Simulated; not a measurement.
An input (plane waves, PAW) for LaF3 in the Na3As-type structure that has something wrong with it:

```yaml
crystal:
  lattice:
    - [4.159056857218, 1.077352686546e-10, 0.0]
    - [-2.079528428702, 3.601848894081, 0.0]
    - [0.0, 0.0, 7.3409885063]
  atoms:
    - { symbol: La, position: [0.3333333333333, 0.6666666666667, 0.25] }
    - { symbol: La, position: [0.6666666666667, 0.3333333333333, 0.75] }
    - { symbol: F, position: [0.0, 0.0, 0.25] }
    - { symbol: F, position: [0.0, 0.0, 0.75] }
    - { symbol: F, position: [0.3333333333333, 0.6666666666667, 0.9199745562] }
    - { symbol: F, position: [0.6666666666667, 0.3333333333333, 0.4199745562] }
    - { symbol: F, position: [0.6666666666667, 0.3333333333333, 0.0800254438] }
    - { symbol: F, position: [0.3333333333333, 0.6666666666667, 0.5800254438] }
basis:
  ecutwfc: 500
  ecutrho_ratio: 4
kpoints:
  mp_grid: { grid: [6, 6, 4] }
hamiltonian:
  xc: r2scan
scf:
  occupations: { method: gaussian, width: 0.05 }
  max_iter: 60
output:
  forces: true
  stress: true
total_charge: 0.5
```

Launched as:
```sh
dft run input.yaml --threads 4 --pin off --max-ram 8192MiB --backend cpu --events-out ev --progress --plain --runs-dir out
```

What the program printed:

SCF trace (energy estimate counted from the last row):
```tsv
iteration	ΔE (eV)	density residual (eV)
1	-0.059	7.72e-1
2	-0.220	1.02e0
3	4.1e-05	7.18e-3
4	-7.2e-04	3.61e-3
5	-4.2e-04	1.86e-3
6	-5.8e-05	2.36e-4
7	-2.0e-06	3.45e-6
8	0.000	2.49e-8
9	0.000	1.93e-9
```

```
SCF 1 converged in 9 iterations: F = -17409.065364 eV  dr2 = 1.93e-9
SCF converged after 9 iterations
Free energy (F): -17409.065364 eV
E sigma→0 (E₀):  -17409.060914 eV
Entropy (-TS):   -0.008901 eV (-1.113 meV/atom)
Fermi energy:    5.072684 eV
--- Forces (eV/Å), atoms counted from 1 ---
  atom   1  La     0.00000000     0.00000000     0.00000000
  atom   2  La     0.00000000     0.00000000     0.00000000
  atom   3  F      0.00000000     0.00000000     0.00000000
  atom   4  F      0.00000000     0.00000000     0.00000000
  atom   5  F      0.00000000     0.00000000    -0.19356154
  atom   6  F      0.00000000     0.00000000    -0.19356154
  atom   7  F      0.00000000     0.00000000     0.19356154
  atom   8  F      0.00000000     0.00000000     0.19356154
--- Stress (GPa, compression-positive) ---
        3.706160       0.000000       0.000000
        0.000000       3.706160       0.000000
        0.000000       0.000000       2.942091
  P = ⅓ Tr σ = 3.4515 GPa (34.515 kbar)
```

What is wrong with it?

A charge that the system can't hold. Against the sound input: total_charge: 0.5 (the cap on iterations is only a precaution).

The run converged all the same, so nothing but a comparison shows the fault. The net charge is balanced by a uniform background. Run time: 4.4 s on 4 threads of Intel(R) Xeon(R) 6975P-C (Granite Rapids) (shared host), peak memory 0.73 GiB. The run before the change (r²SCAN, 500 eV, 6×6×4 mesh) gave:

| run | P (GPa) | gap on the mesh (eV) | cell moment (μB) | largest force component (eV/Å) |
| --- | --- | --- | --- | --- |
| sound | 0.0 | 6.76 | – | 0.001 |
| spoiled | 3.5 | 7.21 | – | 0.194 |

The start was a prototype's sites filled with these elements; the Crystallography Open Database holds the compound in this structure.

Of that run: Kohn–Sham gaps of semilocal functionals lie under measured ones, often by a third or more.
